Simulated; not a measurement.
All numbers below come from DFT PBE, scalar-relativistic, plane waves, PAW. All cells share a 420 eV cutoff and Γ-centred k meshes spaced at most about 0.3 Å⁻¹ (about 0.25 or finer for metals, 2π included). No spin polarisation.

These are static total energies at zero pressure.

Question: Order these relaxed structures of In₅O by energy, lowest first, with the energy over the lowest of them.
A.

```
In O
1.0
     0.00000    4.29155    4.29155
     4.29155    0.00000    4.29155
     4.29155    4.29155    0.00000
In O
5 1
Direct
  0.62540 0.62540 0.62540
  0.12379 0.62540 0.62540
  0.62540 0.62540 0.12379
  0.62540 0.12379 0.62540
  0.25000 0.25000 0.25000
  0.00000 0.00000 0.00000
```

B.

```
In O
1.0
     6.09063    0.00000    0.00000
    -3.04532    5.27464    0.00000
     0.00000    0.00000    8.36562
In O
5 1
Cartesian
  0.0000 0.0000 6.3551
  0.0000 0.0000 2.0106
  3.0453 0.0000 4.1828
  -1.5227 2.6373 4.1828
  1.5227 2.6373 4.1828
  0.0000 0.0000 4.1828
```

Answer: B (0 meV/atom), A (258 meV/atom). Forms: B P6/mmm; A F-43m. Counting In atoms around O (those within 1.25 times the shortest such distance or 1.15 times the sum of covalent radii, 1.27 where that leaves under three; the shortest distance is added where it exceeds 1.18 times the sum of covalent radii): B has O 2; A has O 16 from 3.6 Å. Both come from invented guesses. The lowest form computed isn't among them: it has space group R-3m (No. 166), 24.2 Å³/atom and lies 151 meV/atom below the best shown. Even the lowest of the cells shown lies +0.07 eV/atom against the elements.

No dispersion correction is applied, so the spacing and binding between layers, chains or molecules are poorly described (P6/mmm), and this can change margins and order among such cells. O stands nearly free of neighbours here, and without spin polarisation the energy of such atoms comes out too high. Cells relaxed within their symmetry can be saddle points. Some types were kept out of the candidates beforehand, so the set may lack a known form.
